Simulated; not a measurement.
## Structures of In₂S: which is lowest?

Plane-wave DFT with scalar-relativistic PAW potentials, cutoff 420 eV, Γ-centred meshes chosen by cell and gap, Gaussian smearing with energies taken to zero width. Every cell was relaxed (cell and atoms) in a run of its own, within the symmetry of its start. Functional: PBE.

Relaxed structures (starts from databases or built by putting these elements on another compound's sites):
A. P6/mmm, 3 atoms in the computed cell, a = 4.973 Å, c = 3.720 Å; sites (symmetry × multiplicity) In -6m2 × 2, S 6/mmm × 1; start: built
B. I4/mmm, 3 atoms in the computed cell, a = 3.577 Å, c = 12.163 Å; sites (symmetry × multiplicity) In 4mm × 4, S 4/mmm × 2; start: built
C. Pnnm, 6 atoms in the computed cell, a = 5.342 Å, b = 9.263 Å, c = 3.800 Å; sites (symmetry × multiplicity) In ..m × 4, S ..2/m × 2; start: built

Rank them by energy. Could pressure change the order?

```tsv
structure	group	E − E(lowest) (meV/atom)	V (Å³/atom)	gap on mesh (eV)
B	I4/mmm	0.0	25.94	0.00
C	Pnnm	34	31.33	0.00
A	P6/mmm	319	26.56	0.00
```

B is lowest, 34 meV/atom under C. The lowest is also the densest of these, so pressure wouldn't bring one of the others in at first order. Other structures may lie lower than all of these, and vibrations aren't counted.

Run times: 3 timed runs behind this (PBE cell relaxation; inputs of 3 to 6 atoms) took 78 s to 6.3 min of wall time each, on one thread of Intel Xeon Platinum 8259CL (Skylake/Cascade Lake). Launch command: `dft run input.yaml --threads 1 --pin off --max-ram 2560MiB --backend cpu --events-out ev --progress --plain --runs-dir out`. The hosts were shared with other jobs. The program was a development build.
